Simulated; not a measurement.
CrOS, MoOS, WOS: one prototype (Janus 2H monolayer), with Cr, Mo, W on the same site. Each was relaxed with r2SCAN in a PAW code, and the gaps are read on those cells (d direct, i indirect). The cells were built from prototypes, so some may not be known phases; spin polarisation is off.

```tsv
compound	a (Å)	gap, PBE (eV)	gap, r2SCAN (eV)	gap, HSE06 (eV)
MoOS	2.991	1.07 i (Γ → K)	1.17 i (Γ → K)	1.62 i (Γ → K)
WOS	2.992	1.55 i (Γ → K)	1.66 i (Γ → K)	2.14 i (Γ → K)
```

**Question.** Fill in the row for CrOS.

**Answer.**

| compound | a (Å) | gap, PBE (eV) | gap, r2SCAN (eV) | gap, HSE06 (eV) |
| --- | --- | --- | --- | --- |
| CrOS | 2.819 | 0.18 i (Γ → K) | 0.19 i (Γ → K) | 0.64 i (Γ → K) |

Cr has 3 O at 1.94 Å and 3 S at 2.24 Å; O has 3 Cr at 1.94 Å; S has 3 Cr at 2.24 Å.

Spin-orbit coupling is left out, which matters wherever the heavy atoms make up the band edges.

The meshes of the hybrids are coarse, so their gaps aren't converged to the digits shown.

For some runs the program warns that the potential is rough where the density is thin, which bears on empty states near the vacuum.

Run times: 15 timed runs behind this (inputs of 3 atoms) took 1.2 to 65 s of wall time each (median 9.1 s), on 2 to 4 threads of various AMD EPYC and Intel Xeon processors, plus one NVIDIA H100 GPU for 3 of the runs. The hosts were shared with other jobs. The program was a development build.
